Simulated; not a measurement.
An input:

```yaml
crystal:
  lattice:
    - [2.7631482383, 0.0, 0.0]
    - [0.0, 2.7631482383, 0.0]
    - [0.0, 0.0, 2.7631482383]
  atoms:
    - { symbol: Co, position: [0.0, 0.0, 0.0], spin: -2.01, spin_axis: [0, 0, 1] }
    - { symbol: Co, position: [0.5, 0.5, 0.5], spin: -2.01, spin_axis: [0, 0, 1] }
hamiltonian:
  xc: r2scan
  pseudopotentials:
    kind: paw_fr
    paw:
      Co: "pseudopotentials/Co.paw"
basis:
  ecutwfc: 500
  fft_grid_basis: typed
kpoints:
  mp_grid: { grid: [11, 11, 11], shift: [0, 0, 0] }
magnetization:
  noncollinear: true
  spin_orbit: true
scf:
  occupations: { method: fermi_dirac, width: 0.05 }
output:
  write_density: true
  write_potential: true
  elf: true
  volumetric_format: npy
```

and its output:

```
Engine: dft, x86_64-unknown-linux-gnu
Pseudopotentials: kind: paw_fr
Pseudopotential: Co, paw_fr, valence charge 17, recommended cutoff 500 eV (meta_gga) 
Functional definition: r2SCAN
  parameter k0 = 0.174
  parameter k1 = 0.065
  parameter a1 = 4.9479
  exchange = r2scan_x(k0 = k0, k1 = k1, a1 = a1)
  correlation = r2scan_c
Crystal: 2 atoms, lattice volume = 21.097 Å³
Basis set: ecut = 500 eV, 515 PW (Γ), exchange–correlation on 96×96×96 points (64 copies of the dense FFT grid, shifted against one another)
Bands: 42, of which v1, the nominal top of the filled ones, is band 34 counted from 1 (33 counted from 0)
Symmetry: 16 space group operations + 16 with time reversal
Magnetic group: BNS 139.537 (UNI 1197), of the structure as read, at distance tolerance 2.8e-5 Å
k-points: 126 of 1331 (time reversal used)
Projection manifold: j_resolved (fully-relativistic pseudo-atomic orbitals)
Non-local potential: Co, projectors of the file, l = 0: 3, l = 1: 4, l = 2: 6, l = 3: 2
PAW form: soft (Blöchl's): semilocal exchange-correlation on the pseudo side does not see the compensation charge
PAW frozen core: Co, regenerated for the run's functional (the file was generated under x = pbe(κ = 0.804, μ = 0.2195149727645171), c = pbe(β = 0.06672455060314922))
PAW one-centre angular grid: Co, 590 points (default); XC on 224 Gauss nodes
Initial density: superposition of atomic densities (chi_scale 0.1, normalization cell)
Starting moments: Σ|m| = 4.02 μB on 2 of 2 sites
Initial wavefunctions: pseudopotential atomic-orbital guess
Functional: x = r2scan, c = r2scan; τ floored in thin density (d = 2e-4 eV/Å³)
iter 1 solved again at ethr=6.20e-4 eV; its pass at ethr=3.10e-3 eV (dr2=2.11e-1 eV) is discarded
SCF iter   1: F=—  HF=-10259.504747 eV  |F-HF|=—  |Δ(HF+E_count)|=         —  Δρ=8.82e-2  dr2=2.21e-1  dr2_τ=8.08e-2  dr2_m=3.76e-1  ethr=6.20e-4  |M|=3.76e0 ∫|m|=3.83e0 μB  |m|>n=0.0e0 m-floor=0.0e0 τ_xc=0.0e0  β_m=1.00  ⟨swp⟩=1.1  Hψ=33580  notcnv=0
SCF iter   2: F=—  HF=-10259.897499 eV  |F-HF|=—  |Δ(HF+E_count)|=   3.93e-1  Δρ=2.47e-2  dr2=4.01e-2  dr2_τ=2.96e-3  dr2_m=2.52e-2  ethr=6.20e-4  |M|=3.68e0 ∫|m|=3.99e0 μB  |m|>n=0.0e0 m-floor=0.0e0 τ_xc=1.2e-3  β_m=1.00  ⟨swp⟩=3.1  Hψ=11331  notcnv=0  defer=2  κ⁻¹=1.0e0(r=1)
SCF iter   3: F=—  HF=-10260.053618 eV  |F-HF|=—  |Δ(HF+E_count)|=   1.56e-1  Δρ=1.68e-2  dr2=1.47e-2  dr2_τ=4.52e-4  dr2_m=8.71e-3  ethr=1.18e-4  |M|=3.70e0 ∫|m|=4.09e0 μB  |m|>n=0.0e0 m-floor=0.0e0 τ_xc=2.5e-3  β_m=1.00  ⟨swp⟩=2.6  Hψ=9695  notcnv=0  defer=35  κ⁻¹=1.2e-2(r=2)
SCF iter   4: F=—  HF=-10260.172676 eV  |F-HF|=—  |Δ(HF+E_count)|=   1.19e-1  Δρ=9.13e-3  dr2=7.75e-3  dr2_τ=9.11e-5  dr2_m=3.61e-3  ethr=4.33e-5  |M|=3.71e0 ∫|m|=4.15e0 μB  |m|>n=0.0e0 m-floor=0.0e0 τ_xc=3.4e-3  β_m=1.00  ⟨swp⟩=2.8  Hψ=10882  notcnv=0  defer=35  κ⁻¹=1.3e-4(r=3)
...
SCF iter  14: F=—  HF=-10260.341922 eV  |F-HF|=—  |Δ(HF+E_count)|=   6.37e-6  Δρ=4.06e-5  dr2=1.40e-7  dr2_τ=6.62e-9  dr2_m=6.57e-8  ethr=2.93e-10  |M|=3.84e0 ∫|m|=4.30e0 μB  |m|>n=0.0e0 m-floor=0.0e0 τ_xc=6.4e-3  β_m=1.20  ⟨swp⟩=4.2  Hψ=17461  notcnv=0  κ⁻¹=2.5e-5(r=7)
SCF iter  15: F=—  HF=-10260.341922 eV  |F-HF|=—  |Δ(HF+E_count)|=   7.42e-7  Δρ=2.85e-5  dr2=7.51e-8  dr2_τ=2.13e-9  dr2_m=1.70e-9  ethr=2.93e-10  |M|=3.84e0 ∫|m|=4.30e0 μB  |m|>n=0.0e0 m-floor=0.0e0 τ_xc=6.4e-3  β_m=1.20  ⟨swp⟩=1.2  Hψ=15649  notcnv=0  κ⁻¹=2.1e-6(r=8)
SCF iter  16: F=-10260.341923 eV  HF=-10260.341923 eV  |F-HF|=2.46e-8  |Δ(HF+E_count)|=   5.79e-7  Δρ=3.27e-6  dr2=9.32e-10  dr2_τ=4.55e-11  dr2_m=4.56e-10  ethr=2.21e-10  |M|=3.84e0 ∫|m|=4.30e0 μB  |m|>n=0.0e0 m-floor=0.0e0 τ_xc=6.4e-3  ⟨swp⟩=4.0  Hψ=17102  notcnv=0
SCF 1 converged in 16 iterations: F = -10260.341923 eV  dr2 = 9.32e-10
SCF converged after 16 iterations
Stability not checked: this state was not tested for a lower state beside it, because the mixer in use, unlike msr1, does not test its closes by its own steps (another_mixer; see scf.mixing.algorithm and scf.lower_state_search)
Magnetization: |M| = 3.8360 μB,  M = (+0.0000, -0.0000, -3.8360) μB
Absolute magnetization: 4.3029 μB (∫|m|, with the PAW one-centre terms)
  site 0: m = (-0.0000, +0.0000, -2.0261) μB, |m| = 2.0261 μB  (R = 0.99 Å)
  site 1: m = (-0.0000, +0.0000, -2.0261) μB, |m| = 2.0261 μB  (R = 0.99 Å)
Free energy (F): -10260.341923 eV
Harris-Foulkes:  -10260.341923 eV  (|F-HF|=2.46e-8)
Internal energy: -10260.326733 eV  (E = F + TS)
E sigma→0 (E₀):  -10260.334328 eV
Entropy (-TS):   -0.015190 eV (-7.595 meV/atom)
Fermi energy:    19.911765 eV
--- Per-component energies (eV) ---
  E_band       = -519.648471
  E_kinetic    = 908.488215
  E_local      = -5582.544802  (includes V_loc(G=0)·N_el)
  E_nonlocal   = 912.119902
  E_hartree    = 2343.703830
  E_xc         = -316.019815
  E_vxc        = -460.836488  (∫ρ·V_xc dr)
  E_paw        = -3044.539509  (= ΣΔE_a)
  E_vpaw       = -1013.703785  (= ΣTr[D̂ρ^β])
  E_aug_tail   = 0.000069  (compensation charges beyond the density's cutoff)
  E_vtau       = 29.423764  (kinetic-family band-sum trace: ∫τ·v_τ [+ j·A + Jᵃ·Aᵃ] dr)
  E_ewald      = -5480.944109
  E_core_change = -0.590515  (= ΣΔE_core)
  E_smearing   = -0.015190  (= −TS)
  E_closure    = 0.000000  (closes the sum)
  Σ components = -10260.341923   (vs F -10260.341923, Δ=0.00e0)
--- Band table (eV; the first three rows and the last of 126) ---
  k-point 0: bands = ["-81.1280", "-81.0167", "-77.8631", "-77.7358", "-43.7939", "-43.5467", "-43.2546", "-43.0003", "-42.3840", "-42.1171", "-40.1382", "-39.8418", "-39.6089", "-39.3041", "-39.1900", "-38.8784", "9.2048", "9.6834", "13.2297", "13.2300", "15.7533", "15.7539", "15.8358", "15.8662", "15.9104", "16.8080", "16.8204", "17.9598", "17.9880", "18.0268", "18.1921", "18.2331", "18.2785", "20.6507", "20.6971", "20.7395", "20.7958", "20.7962", "29.3593", "29.3978", "29.6246", "29.6751"]
  k-point 1: bands = ["-81.1254", "-81.0187", "-77.8601", "-77.7380", "-43.7888", "-43.5516", "-43.2533", "-43.0094", "-42.3783", "-42.1222", "-40.1323", "-39.8479", "-39.6078", "-39.3156", "-39.1833", "-38.8843", "9.3941", "9.8674", "13.3013", "13.3067", "15.7997", "15.8359", "15.8491", "15.9106", "15.9114", "16.7504", "16.8359", "17.9522", "18.0188", "18.0403", "18.0595", "18.1459", "18.1838", "20.4660", "20.5552", "20.6400", "20.6923", "20.8345", "28.1780", "28.5579", "29.7659", "29.9378"]
  k-point 2: bands = ["-81.1179", "-81.0243", "-77.8515", "-77.7445", "-43.7739", "-43.5660", "-43.2486", "-43.0350", "-42.3617", "-42.1372", "-40.1150", "-39.8657", "-39.6036", "-39.3477", "-39.1638", "-38.9017", "9.9516", "10.4055", "13.5109", "13.5126", "15.8445", "15.8888", "15.9195", "16.0412", "16.1290", "16.5475", "16.9183", "17.7140", "17.8003", "17.9405", "18.0064", "18.0402", "18.1936", "20.0059", "20.0951", "20.3878", "20.4741", "20.9416", "25.6878", "26.4621", "30.6803", "30.8743"]
  k-point 125: bands = ["-81.0604", "-81.0601", "-77.7851", "-77.7848", "-43.7130", "-43.7124", "-43.1703", "-43.1695", "-42.2952", "-42.2945", "-40.0435", "-40.0428", "-39.5109", "-39.5097", "-39.0862", "-39.0855", "14.7683", "14.9031", "14.9114", "15.1197", "15.1548", "15.2226", "16.2543", "16.3819", "16.3930", "16.4712", "16.5081", "16.5236", "17.0169", "17.0213", "17.0360", "17.0447", "21.0603", "21.0697", "21.0774", "21.0843", "25.6022", "26.5113", "26.9022", "26.9391", "27.6968", "27.7138"]
```

Command:

```sh
dft run input.yaml --threads 1 --pin off --max-ram 3584MiB --backend cpu --events-out ev --progress --plain --runs-dir out
```

On 1 thread of Intel(R) Xeon(R) Platinum 8259CL CPU @ 2.50GHz (Skylake/Cascade Lake) (shared host) this took about 170 s of wall time and 170 s of CPU time.
